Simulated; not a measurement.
Computed with DFT PBE, scalar-relativistic, plane waves, PAW. The screen uses 420 eV, coarse Γ-centred meshes (up to 0.6 Å⁻¹ on the start cell), Gaussian smearing of 0.2 eV, tolerances of 0.08 eV/Å and 0.8 GPa and 16 steps at most, with the symmetry of each start kept. No spin polarisation. Energies are free energies per atom, good to about 0.1 eV/atom between metallic cells, end volumes are rough, and groups of ends are read at 0.1 Å.

Two trial cells of Zr7B, not yet relaxed:

Cell 1.

```yaml
crystal:
  lattice:
    - [3.22581, 0.00000, 0.00000]
    - [-1.61290, 2.79363, 0.00000]
    - [0.00000, 0.00000, 17.97662]
  atoms:
    - { symbol: Zr, position: [0.66667, 0.33333, 0.92860] }
    - { symbol: Zr, position: [0.33333, 0.66667, 0.07140] }
    - { symbol: Zr, position: [0.66667, 0.33333, 0.21430] }
    - { symbol: Zr, position: [0.33333, 0.66667, 0.35710] }
    - { symbol: Zr, position: [0.33333, 0.66667, 0.78570] }
    - { symbol: Zr, position: [0.66667, 0.33333, 0.64290] }
    - { symbol: Zr, position: [0.00000, 0.00000, 0.50000] }
    - { symbol: B, position: [0.00000, 0.00000, 0.00000] }
```

Cell 2.

```yaml
crystal:
  lattice:
    - [6.15982, 0.00000, 0.00000]
    - [-3.07991, 5.33456, 0.00000]
    - [0.00000, 0.00000, 4.83719]
  atoms:
    - { symbol: Zr, position: [0.99951, 0.49976, 0.50000] }
    - { symbol: Zr, position: [0.50024, 0.49976, 0.50000] }
    - { symbol: Zr, position: [0.50024, 0.00049, 0.50000] }
    - { symbol: Zr, position: [0.16212, 0.32425, 0.00000] }
    - { symbol: Zr, position: [0.16212, 0.83788, 0.00000] }
    - { symbol: Zr, position: [0.67575, 0.83788, 0.00000] }
    - { symbol: Zr, position: [0.66667, 0.33333, 0.00000] }
    - { symbol: B, position: [0.00000, 0.00000, 0.50000] }
```

Task: Compare their energies before and after the relaxation.

Result: As given, cell 1 is lower by 0.28 eV/atom. Relaxed, cell 1 is lower by 0.30 eV/atom, so the order holds. Cell 1 goes from P-3m1 at 20.2 Å³/atom to P-3m1 at 21.7 Å³/atom and gains 0.06 eV/atom. Cell 2 goes from P-6m2 at 19.9 Å³/atom to P-6m2 at 20.9 Å³/atom and gains 0.03 eV/atom. The closest pair in cell 1 goes from Zr–B at 2.26 Å to Zr–B at 2.34 Å. The closest pair in cell 2 goes from Zr–B at 2.97 Å to Zr–Zr at 2.93 Å. At the end: counting Zr atoms around B (those within 1.25 times the shortest such distance or 1.15 times the sum of covalent radii), cell 1 has B 6 and cell 2 has B 12.

Timing: of two of the runs behind this (PBE cell relaxation; inputs of 8 atoms), the shorter needed 27 s of wall time and the longer 55 s, on one thread of Intel Xeon at 2.7 GHz. Launch command: `dft run input.yaml --threads 1 --pin off --max-ram 2560MiB --backend cpu --events-out ev --progress --plain --runs-dir out`. The hosts were shared with other jobs. The program was a development build.
